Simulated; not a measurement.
Input

```yaml
crystal:
  lattice:
    - [3.2821770793, 0.0, 0.0]
    - [-1.6410885396, 2.8424487304, 0.0]
    - [0.0, 0.0, 10.4852914433]
  atoms:
    - { symbol: Sc, position: [0.0, 0.0, 1.0] }
    - { symbol: Sc, position: [0.0, 0.0, 0.5] }
    - { symbol: Sc, position: [0.3333333333, 0.6666666667, 0.25] }
    - { symbol: Sc, position: [0.6666666667, 0.3333333333, 0.75] }
hamiltonian:
  xc: revpbe
  pseudopotentials:
    kind: paw
    paw:
      Sc: "pseudopotentials/Sc.paw"
basis:
  ecutwfc: 420
  fft_grid_basis: typed
kpoints:
  mp_grid: { grid: [12, 12, 4], shift: [0, 0, 0] }
magnetization:
  spin_polarized: false
scf:
  occupations: { method: fermi_dirac, width: 0.1 }
  lower_state_search: "off"
output:
  stress: true
```

and its output:

```
Engine: dft, x86_64-unknown-linux-gnu
Pseudopotentials: kind: paw
Pseudopotential: Sc, paw, valence charge 11, recommended cutoff 420 eV (normal) 
Functional definition: revPBE
  parameter kappa = 1.245
  parameter beta = 0.06672455060314922
  exchange = pbe_x(kappa = kappa, mu = beta*pi^2/3)
  correlation = pbe_c(beta = beta)
Crystal: 4 atoms, lattice volume = 97.822 Å³
Basis set: ecut = 420 eV, 1931 PW (Γ)
Bands: 27, of which v1, the nominal top of the filled ones, is band 22 counted from 1 (21 counted from 0)
Symmetry: 24 space group operations
Space group: P63/mmc (ITA 194), of the structure as read, at distance tolerance 4.6e-5 Å
k-points: 57 of 576
Non-local potential: Sc, projectors of the file, l = 0: 3, l = 1: 2, l = 2: 3, l = 3: 1
PAW form: soft (Blöchl's): semilocal exchange-correlation on the pseudo side does not see the compensation charge
PAW frozen core: Sc, regenerated for the run's functional, and the local potential with it (the file was generated under x = pbe(κ = 0.804, μ = 0.2195149727645171), c = pbe(β = 0.06672455060314922))
PAW one-centre angular grid: Sc, 590 points (default); XC on 64 Gauss nodes
Initial density: superposition of atomic densities (neutral atoms: chi_scale 0, normalization atom), corrected by the library's trained network
Initial wavefunctions: pseudopotential atomic-orbital guess
Functional: x = revpbe(κ = 1.245, μ = 0.2195149727645171), c = pbe(β = 0.06672455060314922)
SCF iter   1: F=—  HF=-8555.678898 eV  |F-HF|=—  |Δ(HF+E_count)|=         —  Δρ=2.15e-3  dr2=5.13e-3  ethr=1.77e-3  ⟨swp⟩=3.9  Hψ=12380  notcnv=0
automatic band count: the SCF goes on with 32 bands, as 27 were too few: the levels above may hold too much charge
SCF iter   2: F=—  HF=-8555.678960 eV  |F-HF|=—  |Δ(HF+E_count)|=   6.11e-5  Δρ=1.31e-3  dr2=1.72e-3  ethr=1.17e-5  ⟨swp⟩=1.3  Hψ=2334  notcnv=0
SCF iter   3: F=—  HF=-8555.679411 eV  |F-HF|=—  |Δ(HF+E_count)|=   4.51e-4  Δρ=2.37e-4  dr2=6.35e-5  ethr=3.91e-6  ⟨swp⟩=2.0  Hψ=2077  notcnv=0
SCF iter   4: F=—  HF=-8555.679413 eV  |F-HF|=—  |Δ(HF+E_count)|=   2.31e-6  Δρ=3.48e-5  dr2=1.04e-6  ethr=1.44e-7  ⟨swp⟩=2.1  Hψ=2118  notcnv=0
iter 5 did not close the SCF: its close was put off for the readings that it lacked (scf_convergence_deferred on its scf_iter line)
SCF iter   5: F=-8555.679414 eV  HF=-8555.679414 eV  |F-HF|=2.65e-8  |Δ(HF+E_count)|=   4.68e-7  Δρ=8.81e-6  dr2=5.51e-8  ethr=2.37e-9  ⟨swp⟩=2.0  Hψ=2204  notcnv=0
SCF iter   6: F=-8555.679414 eV  HF=-8555.679414 eV  |F-HF|=4.47e-10  |Δ(HF+E_count)|=   3.98e-8  Δρ=1.86e-6  dr2=2.54e-9  ethr=1.25e-10  ⟨swp⟩=1.0  Hψ=5485  notcnv=0
SCF 1 converged in 6 iterations: F = -8555.679414 eV  dr2 = 2.54e-9
SCF converged after 6 iterations
Free energy (F): -8555.679414 eV
Harris-Foulkes:  -8555.679414 eV  (|F-HF|=4.47e-10)
Internal energy: -8555.431423 eV  (E = F + TS)
E sigma→0 (E₀):  -8555.555418 eV
Entropy (-TS):   -0.247991 eV (-61.998 meV/atom)
Fermi energy:    9.462055 eV
--- Per-component energies (eV) ---
  E_band       = -668.060051
  E_kinetic    = 1042.412965
  E_local      = -3357.341188  (includes V_loc(G=0)·N_el)
  E_nonlocal   = 330.297536
  E_hartree    = 1147.468439
  E_xc         = -417.403766
  E_vxc        = -515.473513  (∫ρ·V_xc dr)
  E_paw        = -3833.540289  (= ΣΔE_a)
  E_vpaw       = -462.891916  (= ΣTr[D̂ρ^β])
  E_aug_tail   = 0.000046  (compensation charges beyond the density's cutoff)
  E_ewald      = -3467.173760
  E_core_change = -0.151404  (= ΣΔE_core)
  E_smearing   = -0.247991  (= −TS)
  E_closure    = -0.000000  (closes the sum)
  Σ components = -8555.679414   (vs F -8555.679414, Δ=0.00e0)
--- Stress (GPa, compression-positive) ---
        2.158685      -0.000000      -0.000000
        0.000000       2.158685       0.000000
       -0.000000       0.000000       2.152588
  P = ⅓ Tr σ = 2.1567 GPa (21.567 kbar)
```

Launched by

```sh
dft run input.yaml --threads 2 --pin off --max-ram 5120MiB --backend cpu --events-out ev --progress --plain --runs-dir out
```

On 2 threads of Intel(R) Xeon(R) 6975P-C (Granite Rapids) (shared host) this took about 2.5 s of wall time and 4.6 s of CPU time.
